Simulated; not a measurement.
The calculation used an electronic-structure code, DFT PBE, scalar-relativistic, plane waves, PAW. All cells share a 420 eV cutoff and Γ-centred k meshes spaced at most about 0.3 Å⁻¹ (2π included). No spin polarisation.

These are static total energies at zero pressure.

Two relaxed structures of Na₃BiH₆:

1.

```yaml
crystal:
  lattice:
    - [0.00000, 4.35208, 4.35208]
    - [4.35208, 0.00000, 4.35208]
    - [4.35208, 4.35208, 0.00000]
  atoms:
    - { symbol: Na, position: [0.75000, 0.75000, 0.75000] }
    - { symbol: Na, position: [0.25000, 0.25000, 0.25000] }
    - { symbol: Na, position: [0.50000, 0.50000, 0.50000] }
    - { symbol: Bi, position: [0.00000, 0.00000, 0.00000] }
    - { symbol: H, position: [0.75569, 0.24431, 0.24431] }
    - { symbol: H, position: [0.24431, 0.24431, 0.75569] }
    - { symbol: H, position: [0.24431, 0.75569, 0.75569] }
    - { symbol: H, position: [0.24431, 0.75569, 0.24431] }
    - { symbol: H, position: [0.75569, 0.24431, 0.75569] }
    - { symbol: H, position: [0.75569, 0.75569, 0.24431] }
```

2.

```yaml
crystal:
  lattice:
    - [-4.14977, 4.14977, 4.14977]
    - [4.14977, -4.14977, 4.14977]
    - [4.14977, 4.14977, -4.14977]
  atoms:
    - { symbol: Na, position: [0.00000, 0.50000, 0.50000] }
    - { symbol: Na, position: [0.50000, 0.00000, 0.50000] }
    - { symbol: Na, position: [0.50000, 0.50000, 0.00000] }
    - { symbol: Bi, position: [0.00000, 0.00000, 0.00000] }
    - { symbol: H, position: [0.00000, 0.25429, 0.25429] }
    - { symbol: H, position: [0.00000, 0.74571, 0.74571] }
    - { symbol: H, position: [0.25429, 0.00000, 0.25429] }
    - { symbol: H, position: [0.74571, 0.00000, 0.74571] }
    - { symbol: H, position: [0.25429, 0.25429, 0.00000] }
    - { symbol: H, position: [0.74571, 0.74571, 0.00000] }
```

Question: Which form is favoured at zero pressure, and by what margin per atom?

Answer: Cell 1 is lower, by 118 meV/atom. Cell 1 has space group Fm-3m (No. 225), 16.5 Å³/atom and a gap of 1.23 eV on its mesh; cell 2 has space group Im-3m (No. 229), 28.6 Å³/atom and a gap of 1.76 eV. Counting H atoms around Bi and Na (those within 1.25 times the shortest such distance or 1.15 times the sum of covalent radii; the shortest distance is added where it is long for a bond; a slash parts the counts of unlike sites), cell 1 has Na 6/12 from 3.1 Å, Bi 6 and cell 2 has Na 2, Bi 6. The denser one is the lower, and pressure would at first widen the difference. Even the lower one lies +0.17 eV/atom against the reference forms of the elements (uncorrected), so neither is stable at this level. Both come from invented guesses.

These runs have no spin–orbit coupling, which can matter for Bi. Kohn–Sham gaps at this level usually fall short of measured ones. The missing spin–orbit coupling can work the other way here. With hydrogen, zero-point motion can shift such differences by 10 meV/atom or more. Cells relaxed within their symmetry can be saddle points.
